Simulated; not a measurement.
The guess for Mg2Zn3O was proposed by analogy with related compounds (P6_3/mmc, No. 194). Its size is a guess.

```cif
data_structure
_symmetry_space_group_name_H-M 'P6_3/mmc'
_symmetry_Int_Tables_number 194
_cell_length_a 2.9000
_cell_length_b 2.9000
_cell_length_c 22.8000
_cell_angle_alpha 90.000
_cell_angle_beta 90.000
_cell_angle_gamma 120.000
_cell_volume 166.06
loop_
_atom_site_label
_atom_site_type_symbol
_atom_site_symmetry_multiplicity
_atom_site_Wyckoff_symbol
_atom_site_fract_x
_atom_site_fract_y
_atom_site_fract_z
_atom_site_occupancy
Mg1 Mg 4 f 0.66667 0.33333 0.55250 1
Zn1 Zn 4 e 0.00000 0.00000 0.84500 1
Zn2 Zn 2 d 0.33333 0.66667 0.75000 1
O1 O 2 a 0.00000 0.00000 0.50000 1
```

Computed with an electronic-structure code, DFT PBE, scalar-relativistic, plane waves, PAW. Cutoff 420 eV, Gaussian smearing, Γ-centred meshes. Cell and atoms relax first on a coarse mesh, the cell is then made exact in the group found at 0.06 to 0.08 Å, and last on a converged mesh; the steps can't lower the symmetry of their start. No spin polarisation.

A guess keeps its type if space group and coordination stay and the shape of the cell changes little (axis ratios within about 15 %, angles within 6°); the volume may change.

Question: Will the relaxed cell still be of the starting type?

Answer: It keeps its type. The symmetry stays P6_3/mmc (No. 194). The volume per atom grows by 6.3 %, from 13.8 to 14.7 Å³. The shortest distance goes from 2.06 Å (Mg–O) to 2.15 Å (Mg–O). The ratio c/a of the conventional cell changes by a factor of 0.95. Counting neighbours within 15 % of an atom's shortest distance, the start has Mg 3, O 6, Zn 12 and the end Mg 3, O 6, Zn 12.

The last run used a 12×12×2 mesh (in the run's order of axes) for its 12-atom cell and Gaussian smearing of 0.10 eV. Symmetry constrained the relaxation, so the result can be a saddle point. Another cell of the same search, in P-3m1, lies 39 meV/atom lower, so this cell isn't the stable form at this level.

Wall-clock times, where recorded: PBE single point (2 runs, 12 atoms), 11 s each; PBE cell relaxation (3 runs, 6 to 12 atoms), 19 s to 1.7 min each. They ran on one thread of Intel Xeon 6975P-C (Granite Rapids). Launch command: `dft run input.yaml --threads 1 --pin off --max-ram 2560MiB --backend cpu --events-out ev --progress --plain --runs-dir out`. Each time covers all that its run computed. The hosts were shared, so the times are rough. The program was a development build.
